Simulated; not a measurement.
Level of theory: DFT PBE, scalar-relativistic, plane waves, PAW. Cutoff 420 eV, Γ-centred meshes of about 0.25 Å⁻¹ or finer for metals and 0.3 Å⁻¹ for insulators (2π included), Gaussian smearing. No spin polarisation.

Relaxed forms of Sr3SnO:

Cell 1.

Space group Pm-3m (No. 221). a = 5.173 Å, b = 5.173 Å, c = 5.173 Å, α = 90.00°, β = 90.00°, γ = 90.00°
```
atom  site  symmetry       x       y       z
  Sr    3d    4/mm.m  0.0000  0.5000  0.0000
  Sn    1b      m-3m  0.5000  0.5000  0.5000
   O    1a      m-3m  0.0000  0.0000  0.0000
```

Cell 2.

Space group P6_3/mmc (No. 194). a = 7.327 Å, b = 7.327 Å, c = 6.124 Å, α = 90.00°, β = 90.00°, γ = 120.00°
```csv
atom,site,symmetry,x,y,z
Sr,6h,mm2,0.6783,0.8391,0.2500
Sn,2d,-6m2,0.3333,0.6667,0.7500
O,2a,-3m.,0.0000,0.0000,0.0000
```

Task: Order them by Kohn–Sham gap, widest first, and say which is lowest in energy.

Result: Gaps on the mesh: 0.67 eV for cell 2, none for cell 1. Lowest in energy is cell 1; cell 2 lies 33 meV/atom higher. The widest gap doesn't belong to the lowest form. Counting Sn or Sr atoms around O (for each partner element, those within 1.25 times its shortest distance or 1.15 times the sum of covalent radii, where it is the nearest in units of that sum or under 1.3): cell 1 (antiperovskite type, Pm-3m, 27.7 Å³/atom) has O 6; cell 2 (P6_3/mmc, 28.5 Å³/atom) has O 6.

Gaps are read on each cell's k mesh and can be smaller between its points; Kohn–Sham gaps at this level usually fall short of measured ones, and a small gap can close altogether. The zero gap of Pm-3m may come from the functional, which often closes small gaps, or the cell may be a true semimetal. With atoms moved at random, cell 1 and cell 2 came back. Some structure types and database cells were kept out of the candidates from the start, so a known form may be missing.

Wall-clock times, where recorded: PBE cell relaxation (2 runs, 10 atoms), 76 s to 2.5 min each on one thread; PBE phonon run, 11 min on 3 threads. They ran on Intel Xeon 6975P-C (Granite Rapids). Launch command of the longest: `dft run input.yaml --threads 3 --pin off --max-ram 7680MiB --backend cpu --events-out ev --progress --plain --runs-dir out`. Each time covers all that its run computed. The hosts were shared, and the program was a development build.
